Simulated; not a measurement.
Theory: DFT PBE, scalar-relativistic, plane waves, PAW. All cells share a 420 eV cutoff and Γ-centred k meshes spaced at most about 0.3 Å⁻¹ (about 0.25 or finer for metals, 2π included). No spin polarisation.

Each guess is relaxed in cell and atoms at zero pressure, on a coarse mesh first where it starts far from rest and then on a converged one. The steps can't lower the symmetry of the start, but it can rise. Energies are static (0 K, no zero-point motion).

Two unrelaxed guesses for Ca2Ge3:

A.

```cif
data_structure
_symmetry_space_group_name_H-M 'I4_132'
_symmetry_Int_Tables_number 214
_cell_length_a 7.8384
_cell_length_b 7.8384
_cell_length_c 7.8384
_cell_angle_alpha 90.000
_cell_angle_beta 90.000
_cell_angle_gamma 90.000
_cell_volume 481.59
loop_
_atom_site_label
_atom_site_type_symbol
_atom_site_symmetry_multiplicity
_atom_site_Wyckoff_symbol
_atom_site_fract_x
_atom_site_fract_y
_atom_site_fract_z
_atom_site_occupancy
Ca1 Ca 8 a 0.37500 0.12500 0.87500 1
Ge1 Ge 12 d 0.25000 0.62500 0.00000 1
```

B.

```cif
data_structure
_symmetry_space_group_name_H-M 'P-3m1'
_symmetry_Int_Tables_number 164
_cell_length_a 3.7442
_cell_length_b 3.7442
_cell_length_c 12.2365
_cell_angle_alpha 90.000
_cell_angle_beta 90.000
_cell_angle_gamma 120.000
_cell_volume 148.56
loop_
_atom_site_label
_atom_site_type_symbol
_atom_site_symmetry_multiplicity
_atom_site_Wyckoff_symbol
_atom_site_fract_x
_atom_site_fract_y
_atom_site_fract_z
_atom_site_occupancy
Ca1 Ca 2 d 0.33333 0.66667 0.29207 1
Ge1 Ge 2 d 0.33333 0.66667 0.91585 1
Ge2 Ge 1 b 0.00000 0.00000 0.50000 1
```

Task: Where do they end, and which end is lower?

Result: B ends lower, by 1.03 eV/atom. A: I4_132 at 24.1 Å³/atom → I4_132 at 32.4 Å³/atom; B: P-3m1 at 29.7 Å³/atom → P-3m1 at 25.7 Å³/atom. Counting Ge atoms around Ca (those within 1.25 times the shortest such distance or 1.15 times the sum of covalent radii; a plus sign parts nearer from farther groups; the shortest distance is added where it is long for a bond), the end of A has Ca 6+9 from 4.0 Å and the end of B has Ca 7. The end of B holds Ge–Ge nets (shortest 2.53 Å); in the end of A the shortest Ge–Ge distance is 2.65 Å, near bonding range too. End of A. Conventional cell: a = 8.657 Å. Around Ca lie 3 Ca at 3.06 Å; Ge is surrounded by 4 Ge at 2.65 Å. End of B. Conventional cell: a = 3.934 Å, c = 9.595 Å. Around Ca lie 7 Ge at 3.09–3.26 Å and 6 Ca at 3.93 Å; Ge on a site of symmetry 3m has 3 Ge at 2.53 Å and 4 Ca at 3.12–3.26 Å; around Ge on a site of symmetry -3m lie 6 Ca at 3.09 Å.

Ends held by symmetry can be saddle points.
